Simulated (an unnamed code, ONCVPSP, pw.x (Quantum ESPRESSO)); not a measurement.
# Equation-of-state test of one ONCV potential (W)

ONCVPSP 4.0.1.1 (patched build) input, shortened (lines: element, Z, core and valence counts, functional; n l f; lmax; l rc ep ncon nbas qcut; lloc lpopt rc5 dvloc0; l nproj debl; icmod fcfact rcfact), PBEsol, scalar-relativistic:

```
  W 74.00   10    5  -116133      upf
    1    0    2.00
    2    0    2.00
    2    1    6.00
    3    0    2.00
    3    1    6.00
    3    2   10.00
    4    0    2.00
    4    1    6.00
    4    2   10.00
    4    3   14.00
    5    0    2.00
    5    1    6.00
    5    2    4.00
    6    0    1.75
    6    1    0.25
    3
    0    1.45    0.00    3    6    8.00
    1    2.45    0.00    4    9    5.70
    2    2.90    0.00    4    9    4.90
    3    3.05    0.44    3    8    3.40
    4    5    0.95    1.00
    0    2    0.40
    1    2    3.70
    2    2    2.70
    3    2    1.20
    3    2.00    1.25
```

Crystal test: bcc W in pw.x 7.5, no spin, 15³ k-points, Fermi–Dirac smearing 0.01 Ry, cutoffs 65/260 Ry. The lattice is a test structure that the element need not adopt, and mesh and smearing are coarse.

pw.x input:

```
&control
  calculation='scf', prefix='x', pseudo_dir='./', outdir='./tmp', tstress=.true., disk_io='none'
/
&system
  ibrav=0, nat=1, ntyp=1, ecutwfc=65, ecutrho=260, nbnd=15,
  occupations='smearing', smearing='fd', degauss=0.01
/
&electrons
  conv_thr=1e-09, mixing_beta=0.4, electron_maxstep=70
/
ATOMIC_SPECIES
W 1.0 W.UPF
CELL_PARAMETERS angstrom
  -1.57698163 1.57698163 1.57698163
  1.57698163 -1.57698163 1.57698163
  1.57698163 1.57698163 -1.57698163
ATOMIC_POSITIONS crystal
W 0.0000 0.0000 0.0000
K_POINTS automatic
15 15 15 0 0 0
```

```bash
pw.x < W.scf.in > W.scf.out
```

Problem. How does the run end?

Solution. It converges; the pressure is 0.17 GPa against 0.22 GPa from all-electron LAPW. The largest radius (3.05 bohr) exceeds half the bond length (2.58 bohr), so the spheres overlap, which is one possible source of error among others. Note: ghosts flagged at negative energy: s at -39.5 eV; GHOST(+) flagged for p at 144.2 eV, f at 203.5 eV, d at 213.6 eV. A true bound ghost makes a file unfit for plane-wave use. The log shows:

```
     charge density cutoff     =     260.0000  Ry
     scf convergence threshold =      1.0E-09
     Exchange-correlation= PBESOL
     number of k points=   120  Fermi-Dirac smearing, width (Ry)=  0.0100
     iteration #  1     ecut=    65.00 Ry     beta= 0.40
     total energy              =    -139.69523066 Ry
     estimated scf accuracy    <       0.04314009 Ry
     iteration #  2     ecut=    65.00 Ry     beta= 0.40
     total energy              =    -139.69433155 Ry
     estimated scf accuracy    <       0.00779468 Ry
     iteration #  3     ecut=    65.00 Ry     beta= 0.40
     total energy              =    -139.69527854 Ry
     estimated scf accuracy    <       0.00033718 Ry
     iteration #  4     ecut=    65.00 Ry     beta= 0.40
     total energy              =    -139.69532405 Ry
     estimated scf accuracy    <       0.00000613 Ry
     iteration #  5     ecut=    65.00 Ry     beta= 0.40
     total energy              =    -139.69532882 Ry
     estimated scf accuracy    <       0.00000014 Ry
     iteration #  6     ecut=    65.00 Ry     beta= 0.40
     total energy              =    -139.69532883 Ry
     estimated scf accuracy    <          4.9E-09 Ry
     iteration #  7     ecut=    65.00 Ry     beta= 0.40
     total energy              =    -139.69532883 Ry
     estimated scf accuracy    <          1.1E-09 Ry
     iteration #  8     ecut=    65.00 Ry     beta= 0.40
     the Fermi energy is    22.8098 ev
!    total energy              =    -139.69532883 Ry
     estimated scf accuracy    <          2.0E-11 Ry
     smearing contrib. (-TS)   =      -0.00219203 Ry
     The total energy is F=E-TS. E is the sum of the following terms:
     one-electron contribution =     -15.52643054 Ry
     hartree contribution      =      15.29309522 Ry
     xc contribution           =     -19.78285772 Ry
     ewald contribution        =    -119.67694377 Ry
     convergence has been achieved in   8 iterations
          total   stress  (Ry/bohr**3)                   (kbar)     P=        1.69
     Message from routine punch:
     Nothing written, as per user request (disk_io='none')
```

Time and hardware: one of the runs behind this, made with ONCVPSP, took 4.8 s (wall time) on one thread of AMD EPYC 9R45. Launch command: `oncvpsp.x < W.dat > W.out`. The machine was shared with other jobs.
